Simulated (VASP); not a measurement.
# ScAs in VASP: relaxing the cell with several functionals, part 3 of 3

VASP 6.6.1, plane waves, PAW. The steps go on from the part before.

## (5) Relaxing with LDA

Input file INCAR:

```
ENCUT = 600.000000
SIGMA = 0.020000
EDIFF = 1.00e-07
EDIFFG = -5.00e-03
GGA = CA
PREC = Accurate
IBRION = 2
ISIF = 3
ISMEAR = -1
NBANDS = 15
NELM = 120
NSW = 40
LASPH = .TRUE.
LCHARG = .FALSE.
LWAVE = .FALSE.
LREAL = .FALSE.
```

Input file KPOINTS:

```
KPOINTS created by Atomic Simulation Environment
0
Gamma
8 8 8
0 0 0
```

Input file POSCAR:

```
Sc As
 1.0000000000000000
    -0.0000000000000000    2.7440057514031420    2.7440057514031420
     2.7440057514031420   -0.0000000000000000    2.7440057514031420
     2.7440057514031420    2.7440057514031420    0.0000000000000000
 Sc  As
   1   1
Cartesian
  0.0000000000000000  0.0000000000000000  0.0000000000000000
  2.7440057514031420  2.7440057514031420  2.7440057514031420
```

The run uses the recommended LDA PAW datasets (16 valence electrons a neutral cell).

OSZICAR:

```text
N       E                     dE             d eps       ncg     rms          rms(c)
DAV:   1     0.117412547722E+03    0.11741E+03   -0.75480E+03   878   0.118E+03
DAV:   2    -0.113071041853E+02   -0.12872E+03   -0.12282E+03   906   0.333E+02
DAV:   3    -0.168615652174E+02   -0.55545E+01   -0.54279E+01  1345   0.733E+01
DAV:   4    -0.169553812936E+02   -0.93816E-01   -0.93613E-01  1047   0.745E+00
DAV:   5    -0.169571728710E+02   -0.17916E-02   -0.17915E-02  1268   0.102E+00    0.816E+00
DAV:   6    -0.150176144461E+02    0.19396E+01   -0.29475E+00  1329   0.259E+01    0.230E+00
DAV:   7    -0.149915365414E+02    0.26078E-01   -0.17297E-01  1271   0.290E+00    0.146E+00
DAV:   8    -0.149777470055E+02    0.13790E-01   -0.42817E-02  1206   0.207E+00    0.441E-01
DAV:   9    -0.149751361574E+02    0.26108E-02   -0.46455E-03  1366   0.111E+00    0.203E-01
DAV:  10    -0.149757933060E+02   -0.65715E-03   -0.14177E-03  1288   0.676E-01    0.192E-01
DAV:  11    -0.149751408966E+02    0.65241E-03   -0.65921E-04  1246   0.510E-01    0.577E-02
DAV:  12    -0.149751220220E+02    0.18875E-04   -0.65379E-05  1389   0.944E-02    0.188E-02
DAV:  13    -0.149751209695E+02    0.10525E-05   -0.38607E-06  1169   0.142E-02    0.477E-03
DAV:  14    -0.149751202485E+02    0.72102E-06   -0.16546E-06  1383   0.242E-02    0.147E-03
DAV:  15    -0.149751202170E+02    0.31504E-07   -0.66110E-08   718   0.514E-03
   1 F= -.14975120E+02 E0= -.14974783E+02  d E =-.149751E+02
       N       E                     dE             d eps       ncg     rms          rms(c)
DAV:   1    -0.163471315959E+02   -0.13720E+01   -0.34208E+01   934   0.894E+01    0.870E+00
DAV:   2    -0.151944995195E+02    0.11526E+01   -0.18748E+00  1080   0.241E+01    0.266E+00
DAV:   3    -0.150237538968E+02    0.17075E+00   -0.30422E-01  1311   0.640E+00    0.935E-01
DAV:   4    -0.150055753817E+02    0.18179E-01   -0.39871E-02  1075   0.162E+00    0.513E-01
DAV:   5    -0.150053836735E+02    0.19171E-03   -0.29380E-03  1396   0.981E-01    0.167E-01
DAV:   6    -0.150049874725E+02    0.39620E-03   -0.15081E-03  1190   0.795E-01    0.650E-02
DAV:   7    -0.150049214685E+02    0.66004E-04   -0.18383E-04  1280   0.257E-01    0.230E-02
DAV:   8    -0.150049214262E+02    0.42341E-07   -0.36865E-06   991   0.163E-02    0.101E-03
DAV:   9    -0.150049214121E+02    0.14048E-07   -0.62365E-08   759   0.553E-03
   2 F= -.15004921E+02 E0= -.15004511E+02  d E =-.298012E-01
       N       E                     dE             d eps       ncg     rms          rms(c)
DAV:   1    -0.152470017772E+02   -0.24208E+00   -0.55410E+00   941   0.356E+01    0.369E+00
DAV:   2    -0.150584043031E+02    0.18860E+00   -0.39197E-01  1137   0.130E+01    0.893E-01
DAV:   3    -0.150339688000E+02    0.24436E-01   -0.33508E-02  1051   0.129E+00    0.459E-01
DAV:   4    -0.150283650498E+02    0.56038E-02   -0.18547E-02  1281   0.130E+00    0.220E-01
DAV:   5    -0.150282573711E+02    0.10768E-03   -0.48417E-04  1333   0.286E-01    0.885E-02
DAV:   6    -0.150281992534E+02    0.58118E-04   -0.15539E-04  1251   0.171E-01    0.142E-02
DAV:   7    -0.150281976050E+02    0.16484E-05   -0.64566E-06  1277   0.401E-02    0.562E-03
DAV:   8    -0.150281975543E+02    0.50688E-07   -0.29964E-07   973   0.500E-03
   3 F= -.15028198E+02 E0= -.15027778E+02  d E =-.530773E-01
```

Parts of OUTCAR:

```text
k-points           NKPTS =     29   k-points in BZ     NKDIM =     29   number of bands    NBANDS=     15

   NELECT =      16.0000    total number of electrons

   dimension x,y,z NGX =    32 NGY =   32 NGZ =   32
   dimension x,y,z NGXF=    64 NGYF=   64 NGZF=   64

  energy-cutoff  :      600.00
  volume of cell :       38.60
      direct lattice vectors                 reciprocal lattice vectors
    -0.000000000  2.682367775  2.682367775    -0.186402478  0.186402478  0.186402478
     2.682367775  0.000000000  2.682367775     0.186402478 -0.186402478  0.186402478
     2.682367775  2.682367775 -0.000000000     0.186402478  0.186402478 -0.186402478

 k-points in reciprocal lattice and weights: KPOINTS created by Atomic Simulation Env
   0.00000000  0.00000000  0.00000000       0.002
   0.12500000  0.00000000  0.00000000       0.016
   0.25000000  0.00000000  0.00000000       0.016
   0.37500000  0.00000000  0.00000000       0.016
   0.50000000  0.00000000  0.00000000       0.008
   0.12500000  0.12500000  0.00000000       0.012
   0.25000000  0.12500000  0.00000000       0.047
   0.37500000  0.12500000  0.00000000       0.047
[... 21 more k-points ...]

 E-fermi :   5.2212

 k-point     1 :       0.0000    0.0000    0.0000
  band No.  band energies     occupation
      1     -43.5002      2.00000
      2     -22.4581      2.00000
      3     -22.4581      2.00000
      4     -22.4581      2.00000
      5      -6.6224      2.00000
      6       6.1942      0.00000
      7       6.1942      0.00000
      8       6.1942      0.00000
      9       6.3300      0.00000
     10       6.3300      0.00000
     11       6.3300      0.00000
     12       6.7363      0.00000
     13       6.7363      0.00000
     14      10.7041      0.00000
     15      14.4265      0.00000

 k-point     2 :       0.1250    0.0000    0.0000
  band No.  band energies     occupation
      1     -43.4986      2.00000
      2     -22.4773      2.00000
      3     -22.4595      2.00000
      4     -22.4595      2.00000
      5      -6.4195      2.00000
      6       4.5670      2.00000
      7       5.1001      1.99533
      8       5.1001      1.99533
      9       6.4597      0.00000
     10       6.4597      0.00000
     11       6.9265      0.00000
     12       8.0959      0.00000
     13       8.0959      0.00000
     14      11.6898      0.00000
     15      14.3681      0.00000

 k-point     3 :       0.2500    0.0000    0.0000
  band No.  band energies     occupation
      1     -43.4947      2.00000
      2     -22.5231      2.00000
      3     -22.4628      2.00000
      4     -22.4628      2.00000
      5      -5.8630      2.00000
      6       2.5525      2.00000
      7       4.0729      2.00000
      8       4.0729      2.00000
      9       6.9407      0.00000
     10       6.9407      0.00000
     11       7.2397      0.00000
     12       9.7037      0.00000
     13       9.7037      0.00000
     14      11.9690      0.00000
     15      15.0751      0.00000

 k-point     4 :       0.3750    0.0000    0.0000
  band No.  band energies     occupation
      1     -43.4908      2.00000
      2     -22.5683      2.00000
      3     -22.4661      2.00000
      4     -22.4661      2.00000
      5      -5.1500      2.00000
      6       0.9024      2.00000
      7       3.4308      2.00000
      8       3.4308      2.00000
      9       7.5413      0.00000
     10       7.5413      0.00000
     11       7.7718      0.00000
     12      10.5385      0.00000
     13      11.0808      0.00000
     14      11.0809      0.00000
     15      13.7741      0.00000

[... the tables of k-points 5 to 29 left out ...]

  Total       -0.0041800     -0.0041800     -0.0041800     -0.0000000      0.0000000      0.0000000
  in kB       -0.1735011     -0.1735011     -0.1735011     -0.0000000      0.0000000      0.0000000
  external PRESSURE =      -0.1735011 kB  Pullay stress =       0.0000000 kB

 POSITION                                       TOTAL-FORCE (eV/Angst)
 -----------------------------------------------------------------------------------
      0.00000      0.00000      0.00000         0.000000      0.000000     -0.000000
      2.68237      2.68237      2.68237         0.000000      0.000000      0.000000
 -----------------------------------------------------------------------------------
    total drift:                                0.000000     -0.000000     -0.000000

  FREE ENERGIE OF THE ION-ELECTRON SYSTEM (eV)
  ---------------------------------------------------
  free  energy   TOTEN  =       -15.0281975543 eV

  energy  without entropy=      -15.0273587218  energy(sigma->0) =      -15.02777814
```

CONTCAR

```
Sc As
   1.00000000000000
    -0.0000000000000000    2.6823677748403698    2.6823677748403698
     2.6823677748403698    0.0000000000000000    2.6823677748403698
     2.6823677748403698    2.6823677748403698   -0.0000000000000000
  Sc              As
     1     1
Direct
     0.0000000000000000    0.0000000000000000    0.0000000000000000
     0.5000000000000000    0.5000000000000000    0.5000000000000000

  0.00000000E+00  0.00000000E+00  0.00000000E+00
  0.00000000E+00  0.00000000E+00  0.00000000E+00
```

```
                       before   after   change
                a (Å)   5.488   5.365  -2.25 %
     volume (Å³/atom)  20.661  19.300  -6.59 %
shortest distance (Å)   2.744   2.682  -2.25 %
          space group   Fm-3m   Fm-3m     same
```

## (6) What came out

The summary covers parts 1 to 3.

| level | a (Å) | volume (Å³/atom) | space group | unnamed code: volume (Å³/atom) |
| --- | --- | --- | --- | --- |
| r2SCAN | 5.482 | 20.596 | Fm-3m | 20.507 |
| PBEsol | 5.419 | 19.893 | Fm-3m | 19.814 |
| LDA | 5.365 | 19.300 | Fm-3m | 19.207 |

What this shows: The r2SCAN run changed the volume by -0.3 % from its own start of 20.66 Å³/atom. PBE gave no result fit to list (see its step), so the spread below leaves it out. The volume spreads over 6.7 %, from LDA to r2SCAN. The two programs differ by at most 0.48 % in volume, much less than the spread of the functionals. Each program uses its own PAW datasets and cutoff. VASP's cell holds 16 valence electrons and the unnamed code's 26. LDA means the Perdew–Zunger form in VASP and the Perdew–Wang form in the unnamed code.
